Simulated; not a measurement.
The calculation used DFT PBE, scalar-relativistic, plane waves, PAW. Cutoff 420 eV, Γ-centred meshes of about 0.25 Å⁻¹ or finer for metals and 0.3 Å⁻¹ for insulators (2π included), Gaussian smearing. No spin polarisation.

All energies are static (0 K, no zero-point motion).

Two forms of Al3Ru4 were relaxed alike.

A. Space group I4/mmm (No. 139), tetragonal, a = 2.976 Å, c = 21.503 Å. Al on a site of symmetry 4/mmm has 8 Ru at 2.59 Å and 6 Al at 2.94–2.98 Å; Al on a site of symmetry 4mm has 8 Ru at 2.55–2.67 Å, 5 Al at 2.94–2.98 Å and 1 Ru at 3.23 Å; around Ru on its first site lie 8 Al at 2.55–2.59 Å and 6 Ru at 2.98–3.07 Å; around Ru on its second site lie 4 Ru at 2.64 Å, 4 Al at 2.67 Å, 5 Ru at 2.98–3.07 Å and 1 Al at 3.23 Å.

B. Space group P-3m1 (No. 164), trigonal, a = 2.830 Å, c = 14.160 Å. Al on a site of symmetry 3m is surrounded by 6 Ru at 2.58–2.61 Å and 6 Al at 2.83 Å; Al on a site of symmetry -3m has 6 Ru at 2.59 Å and 6 Al at 2.83 Å; Ru on its first site has 6 Al at 2.58–2.59 Å and 6 Ru at 2.83 Å; Ru on its second site is surrounded by 3 Al at 2.61 Å, 3 Ru at 2.65 Å and 6 Ru at 2.83 Å.

**Question.** Which form is favoured at zero pressure, and by what margin per atom?

**Answer.** A is lower, by 186 meV/atom. A has Al and Ru ordered on bcc sites, space group I4/mmm (No. 139), 13.6 Å³/atom and no gap on its mesh; B has space group P-3m1 (No. 164), 14.0 Å³/atom and no gap. Counting all near atoms (those within 1.25 times the shortest distance at each site; a plus sign parts nearer from farther groups; a slash parts the counts of unlike sites), A has Al 8+5/8+6, Ru 8+6 and B has Al 12, Ru 12. The denser one is the lower, and pressure would at first widen the difference. Both come from trial cells of a structure search.

Trial moments fell under 0.15 μB along the way in I4/mmm and P-3m1; another start might hold them. With atoms moved at random, A came back. B had no clear such test and can be a saddle point.

Wall-clock times with 7 atoms in the input, where recorded: PBE single point (2 runs), 13 to 44 s each; PBE cell relaxation (2 runs), 53 s to 4.2 min each. They ran on one thread of Arm Neoverse V2. Launch command: `dft run input.yaml --threads 1 --pin off --max-ram 2560MiB --backend cpu --events-out ev --progress --plain --runs-dir out`. This isn't a like-for-like benchmark. The hosts were shared, so the times are rough. The program was a development build.
